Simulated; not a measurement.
input.yaml

```yaml
crystal:
  lattice:
    - [0.0, 2.0615246515, 2.0615246515]
    - [2.0615246515, 0.0, 2.0615246515]
    - [2.0615246515, 2.0615246515, 0.0]
  atoms:
    - { symbol: Au, position: [0.0, 0.0, 0.0] }
hamiltonian:
  xc: r2scan0
  pseudopotentials:
    kind: paw
    paw:
      Au: "pseudopotentials/Au.paw"
basis:
  ecutwfc: 500
  fft_grid_basis: typed
kpoints:
  mp_grid: { grid: [7, 7, 7], shift: [0, 0, 0] }
magnetization:
  spin_polarized: false
scf:
  occupations: { method: fermi_dirac, width: 0.1 }
```

Terminal output

```
Engine: dft, x86_64-unknown-linux-gnu
Pseudopotentials: kind: paw
Pseudopotential: Au, paw, valence charge 19, recommended cutoff 500 eV (meta_gga) 
Functional definition: r2SCAN0
  parameter a = 0.25
  parameter k0 = 0.174
  parameter k1 = 0.065
  parameter a1 = 4.9479
  exchange = (1 - a)*r2scan_x(k0 = k0, k1 = k1, a1 = a1) + a*exact_x
  correlation = r2scan_c
Crystal: 1 atoms, lattice volume = 17.522 Å³
Basis set: ecut = 500 eV, 459 PW (Γ), exchange–correlation on 96×96×96 points (64 copies of the dense FFT grid, shifted against one another)
Bands: 14, of which v1, the nominal top of the filled ones, is band 10 counted from 1 (9 counted from 0)
Symmetry: 48 space group operations
Space group: Fm-3m (ITA 225), of the structure as read, at distance tolerance 2.6e-5 Å
k-points: 20 of 343
Non-local potential: Au, projectors of the file, l = 0: 3, l = 1: 2, l = 2: 2, l = 3: 1
PAW form: soft (Blöchl's): semilocal exchange-correlation on the pseudo side does not see the compensation charge
PAW frozen core: Au, regenerated for the run's functional, and the local potential with it (the file was generated under x = pbe(κ = 0.804, μ = 0.2195149727645171), c = pbe(β = 0.06672455060314922))
PAW one-centre angular grid: Au, 590 points (default); XC on 160 Gauss nodes
Initial density: superposition of atomic densities (neutral atoms: chi_scale 0, normalization atom), corrected by the library's trained network
Initial wavefunctions: pseudopotential atomic-orbital guess
Functional: x = r2scan, c = r2scan; τ floored in thin density (d = 2e-4 eV/Å³), warm-up for x = 0.75 r2scan + 0.25 exact, c = r2scan; τ floored in thin density (d = 2e-4 eV/Å³)
SCF iter   1: F=—  HF=-13163.570922 eV  |F-HF|=—  |Δ(HF+E_count)|=         —  Δρ=1.23e-2  dr2=2.53e-2  dr2_τ=1.91e-3  ethr=1.77e-3  ⟨swp⟩=8.3  Hψ=1243  notcnv=0
iter 2 solved again at ethr=1.11e-5 eV; its pass at ethr=1.33e-4 eV (dr2=2.11e-3 eV) is discarded
SCF iter   2: F=—  HF=-13163.568230 eV  |F-HF|=—  |Δ(HF+E_count)|=   2.69e-3  Δρ=5.33e-3  dr2=2.14e-3  dr2_τ=1.53e-3  ethr=1.11e-5  ⟨swp⟩=2.0  Hψ=1138  notcnv=0
SCF iter   3: F=—  HF=-13163.568126 eV  |F-HF|=—  |Δ(HF+E_count)|=   1.04e-4  Δρ=2.29e-3  dr2=3.53e-4  dr2_τ=4.32e-5  ethr=1.11e-5  ⟨swp⟩=3.0  Hψ=521  notcnv=0
SCF iter   4: F=—  HF=-13163.568173 eV  |F-HF|=—  |Δ(HF+E_count)|=   4.72e-5  Δρ=2.75e-4  dr2=3.89e-6  dr2_τ=8.23e-7  ethr=1.86e-6  ⟨swp⟩=2.0  Hψ=474  notcnv=0
SCF iter   5: F=—  HF=-13163.568176 eV  |F-HF|=—  |Δ(HF+E_count)|=   2.39e-6  Δρ=2.51e-5  dr2=2.75e-8  dr2_τ=2.36e-8  ethr=2.05e-8  ⟨swp⟩=3.0  Hψ=574  notcnv=0
SCF iter   6: F=—  HF=-13163.568176 eV  |F-HF|=—  |Δ(HF+E_count)|=   1.31e-7  Δρ=7.45e-6  dr2=5.99e-9  dr2_τ=1.31e-9  ethr=1.45e-10  ⟨swp⟩=3.0  Hψ=631  notcnv=0
SCF iter   7: F=-13163.568176 eV  HF=-13163.568176 eV  |F-HF|=2.55e-11  |Δ(HF+E_count)|=   1.59e-9  Δρ=4.00e-7  dr2=1.57e-11  dr2_τ=4.31e-12  ethr=3.15e-11  ⟨swp⟩=3.0  Hψ=600  notcnv=0
SCF 1 converged in 7 iterations: F = -13163.568176 eV  dr2 = 1.57e-11
Initial density: handed on by an earlier stage of this run
Initial wavefunctions: those handed on with the density
Functional: x = 0.75 r2scan + 0.25 exact, c = r2scan; τ floored in thin density (d = 2e-4 eV/Å³)
Frozen-core exchange: fock
iter 1 solved again at ethr=5.88e-5 eV; its pass at ethr=1.00e-1 eV (dr2=1.12e-2 eV) is discarded
SCF iter   1: F=—  HF=-13160.578813 eV  |F-HF|=—  |Δ(HF+E_count)|=         —  Δρ=8.48e-3  dr2=1.28e-2  dr2_τ=5.86e-4  ethr=5.88e-5  ⟨swp⟩=3.5  Hψ=1206  notcnv=0
SCF iter   2: F=—  HF=-13160.575095 eV  |F-HF|=—  |Δ(HF+E_count)|=   3.72e-3  Δρ=3.12e-3  dr2=1.25e-3  dr2_τ=6.52e-4  ethr=5.88e-5  ⟨swp⟩=3.0  Hψ=593  notcnv=0
SCF iter   3: F=—  HF=-13160.575146 eV  |F-HF|=—  |Δ(HF+E_count)|=   5.10e-5  Δρ=1.42e-3  dr2=8.77e-4  dr2_τ=2.79e-5  ethr=2.88e-6  ⟨swp⟩=2.6  Hψ=491  notcnv=0
SCF iter   4: F=—  HF=-13160.575156 eV  |F-HF|=—  |Δ(HF+E_count)|=   1.01e-5  Δρ=2.14e-4  dr2=7.62e-4  dr2_τ=6.94e-7  ethr=5.40e-7  ⟨swp⟩=3.0  Hψ=498  notcnv=0
SCF iter   5: F=—  HF=-13160.579580 eV  |F-HF|=—  |Δ(HF+E_count)|=   4.42e-3  Δρ=1.31e-3  dr2=3.28e-4  dr2_τ=1.14e-5  ethr=1.22e-8  ⟨swp⟩=4.1  Hψ=955  notcnv=0
SCF iter   6: F=—  HF=-13160.579485 eV  |F-HF|=—  |Δ(HF+E_count)|=   9.42e-5  Δρ=6.98e-5  dr2=1.92e-5  dr2_τ=7.89e-8  ethr=1.22e-8  ⟨swp⟩=4.0  Hψ=853  notcnv=0
SCF iter   7: F=—  HF=-13160.579581 eV  |F-HF|=—  |Δ(HF+E_count)|=   9.58e-5  Δρ=2.66e-4  dr2=1.28e-5  dr2_τ=5.31e-7  ethr=4.01e-9  ⟨swp⟩=3.6  Hψ=723  notcnv=0
SCF iter   8: F=-13160.579577 eV  HF=-13160.579577 eV  |F-HF|=2.07e-8  |Δ(HF+E_count)|=   3.92e-6  Δρ=1.42e-5  dr2=5.05e-8  dr2_τ=1.07e-9  ethr=4.01e-9  ⟨swp⟩=3.8  Hψ=679  notcnv=0
SCF 2 converged in 8 iterations: F = -13160.579577 eV  dr2 = 5.05e-8
hybrid outer 1: dexx = +5.277e-3 eV, tail = 1.37e-5 eV
Frozen-core exchange: fock
SCF iter   1: F=—  HF=-13160.579587 eV  |F-HF|=—  |Δ(HF+E_count)|=         —  Δρ=1.15e-4  dr2=6.02e-6  dr2_τ=4.41e-7  ethr=3.61e-7  ⟨swp⟩=3.2  Hψ=692  notcnv=0
iter 2 solved again at ethr=1.50e-10 eV; its pass at ethr=1.01e-8 eV (dr2=2.85e-8 eV) is discarded
SCF iter   2: F=—  HF=-13160.579586 eV  |F-HF|=—  |Δ(HF+E_count)|=   4.61e-7  Δρ=2.99e-5  dr2=4.07e-6  dr2_τ=1.53e-8  ethr=1.50e-10  ⟨swp⟩=2.5  Hψ=1058  notcnv=0
SCF iter   3: F=—  HF=-13160.579712 eV  |F-HF|=—  |Δ(HF+E_count)|=   1.26e-4  Δρ=2.28e-5  dr2=9.17e-8  dr2_τ=2.42e-9  ethr=1.48e-10  ⟨swp⟩=3.6  Hψ=708  notcnv=0  defer=1
SCF iter   4: F=-13160.579712 eV  HF=-13160.579712 eV  |F-HF|=9.46e-11  |Δ(HF+E_count)|=   3.63e-9  Δρ=4.71e-6  dr2=1.65e-8  dr2_τ=6.66e-10  ethr=1.48e-10  ⟨swp⟩=3.0  Hψ=588  notcnv=0
SCF 3 converged in 4 iterations: F = -13160.579712 eV  dr2 = 1.65e-8
hybrid outer 2: dexx = +1.798e-7 eV, tail = 4.11e-8 eV, Δε = 2.19e-3 eV (about 1.33e-4 eV left of the loop's levels)
hybrid SCF converged: 2 outer / 12 inner (+7 warm-up), last move |dexx| = 1.80e-7 eV, tail = 4.11e-8 eV
Stability not checked: this state was not tested for a lower state beside it, because the functional holds exact exchange (a hybrid, or Hartree-Fock), whose exchange loop this test does not read (fock_operator; see scf.lower_state_search)
Free energy (F): -13160.579712 eV
Frozen-core exchange: fock
Harris-Foulkes:  -13160.579712 eV  (|F-HF|=9.46e-11)
Internal energy: -13160.577333 eV  (E = F + TS)
E sigma→0 (E₀):  -13160.578522 eV
Entropy (-TS):   -0.002379 eV (-2.379 meV/atom)
Fermi energy:    19.414955 eV
--- Per-component energies (eV) ---
  E_band       = -284.464228
  E_kinetic    = 606.201787
  E_local      = -1754.325893  (includes V_loc(G=0)·N_el)
  E_nonlocal   = 77.287026
  E_hartree    = 748.678743
  E_xc         = -168.906704
  E_vxc        = -234.216722  (∫ρ·V_xc dr)
  E_exx        = -79.063501  (= α·E_x^exact, valence–valence)
  E_paw        = -9698.159194  (= ΣΔE_a)
  E_vpaw       = -333.429198  (= ΣTr[D̂ρ^β])
  E_aug_tail   = 0.000757  (compensation charges beyond the density's cutoff)
  E_vtau       = 14.786608  (kinetic-family band-sum trace: ∫τ·v_τ [+ j·A + Jᵃ·Aᵃ] dr)
  E_ewald      = -2890.258941
  E_core_change = -2.031413  (= ΣΔE_core)
  E_smearing   = -0.002379  (= −TS)
  E_closure    = -0.000000  (closes the sum)
  Σ components = -13160.579712   (vs F -13160.579712, Δ=1.82e-12)
--- Band table (eV; the first three rows and the last of 20) ---
  k-point 0: bands = ["-92.3543", "-42.0132", "-42.0132", "-42.0132", "8.4452", "13.2895", "13.2895", "13.2895", "14.8154", "14.8154", "35.7802", "39.9162"]
  k-point 1: bands = ["-92.3516", "-42.0584", "-42.0205", "-42.0205", "9.2225", "13.1286", "13.5053", "13.5053", "14.7650", "14.7650", "36.0897", "36.9824"]
  k-point 2: bands = ["-92.3468", "-42.1638", "-42.0382", "-42.0382", "10.6109", "13.5253", "13.5253", "13.7926", "15.2409", "15.2409", "30.8237", "36.5993"]
  k-point 19: bands = ["-92.3382", "-42.1927", "-42.1775", "-42.1028", "11.9810", "12.5346", "13.4128", "14.8445", "16.3206", "24.5058", "26.5452", "27.8819"]
  guard bands above this table: 2 of the run's 14 bands. The solve was not asked for them (output.publish_guard_bands: true or output.eigenvalues: true publishes all)
```

Timing: the run behind this needed 3.4 s on 4 threads (processor not recorded). The program was a development build.
